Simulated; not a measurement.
## Calculated Sn-119 Mössbauer parameters for SnClF

Cell: a structure deposited in the COD whose atoms were relaxed with PBE, the cell held.

Space group Pnma (No. 62); a = 6.1260, b = 4.3650, c = 10.1360 Å.

| site | Wyckoff | site symmetry | x | y | z |
| --- | --- | --- | --- | --- | --- |
| Sn | 4c | .m. | 0.2180 | 0.2500 | 0.0867 |
| Cl | 4c | .m. | 0.4044 | 0.2500 | 0.8588 |
| F | 4c | .m. | 0.3923 | 0.2500 | 0.5193 |

One atom of each set is listed.

Level of theory: DFT, r2SCAN, plane waves and PAW, scalar-relativistic, 500 eV cutoff, Γ-centred 4×5×3 k-points, Fermi–Dirac smearing 0.02 eV.

Isomer shifts (against SnO₂) follow from the electron density at the nucleus, δ = α(ρ − ρ₀), with α = 0.093 mm s⁻¹ a₀³ and ρ₀ = 183072.84 a₀⁻³ from a line fitted to 8 measured compounds at this level of theory (rms miss 0.14 mm/s). ΔE_Q = ½eQV_zz(1 + η²/3)^½ with Q = -0.132 b for the 23.9 keV state.

(1) What would the Sn-119 spectrum's parameters be?

Results:

(1) 

| site | atoms | first shell | ρ − ρ₀ (a₀⁻³) | δ (mm/s) | ΔE_Q (mm/s) | η |
| --- | --- | --- | --- | --- | --- | --- |
| Sn | 4 | 3 F at 2.27–2.38 Å, 3 Cl at 2.58–3.23 Å; also 2 Cl at 3.60 Å | 42.5 | 3.95 | 1.38 | 0.26 |

The shift of Sn is typical of Sn(II), and the large splitting points to a stereochemically active lone pair.

The largest force is 0.4 eV/Å, so the atoms aren't at the calculated equilibrium and relaxing them would move these values. Without spin–orbit coupling (the program notes it for Sn) the gradients can shift by some per cent, and by up to a factor of two, as the program warns. With these PAW files V_zz is typically within 2 to 3 % of all-electron values, but misses above 10 % occur on Sn. Shifts outside the range of the fitted compounds (-0.5 to 3.2 mm/s for Sn) are extrapolations.

Hardware: 1 thread of Intel Xeon Platinum 8375C CPU @ 2.90GHz (Ice Lake) (x86_64; 48 cores open to the job, memory cap 2.5 GiB, no GPU), a shared host with a load of 0.6 a core. Wall time 39 s, CPU time 39 s, peak memory 1.1 GiB.
